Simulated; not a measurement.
# Where the O 1s line lies from compound to compound

Each value is a total-energy difference between the cell with one core hole and the ground state (ΔSCF; PBE, plane waves and PAW), counted from the top of the valence band and corrected for the hole's periodic images, with the calculated ε∞. At most two sites a compound are shown, and values that the program doubts for the size of the cell are left out.

(1) Rank these compounds by the O 1s binding energy, lowest first.
A. BeH2O2 (P2_12_12_1, COD): 1 H at 0.99 Å, 2 Be at 1.65 Å; also 1 H at 1.83 Å
B. Lu2SiO5 (P2_1/c, COD): 1 Si at 1.67 Å, 3 Lu at 2.21–2.43 Å
C. K3Nb3Si2O13 (P-62c, COD): 2 Nb at 2.01 Å, angle 173°; also 3 K at 3.07–3.22 Å
D. Lu2SiO5 (P2_1/c, COD): 4 Lu at 2.17–2.27 Å
E. SrN2O6 (Pa-3, COD): 1 N at 1.26 Å; also 2 Sr at 2.72–2.85 Å
F. BH3O3 (P3_2, COD): 1 H at 1.00 Å, 1 B at 1.38 Å, angle 114°; also 1 H at 1.71 Å

Answers

(1) C (526.8 eV), D (527.3 eV), B (528.2 eV), A (528.7 eV), F (529.4 eV), E (530.0 eV).

Absolute PBE values can be off by an eV or more; differences between compounds also hold the place of each band edge. Multiplets and satellites aren't calculated.

Timing: 5 timed runs behind this (inputs of 32 to 42 atoms) took 5 to 21 min of wall time each (median 5.8 min), on 1 to 4 threads of various AMD EPYC, Arm Neoverse and Intel Xeon processors. The hosts were shared, so the times are rough. The program was a development build.
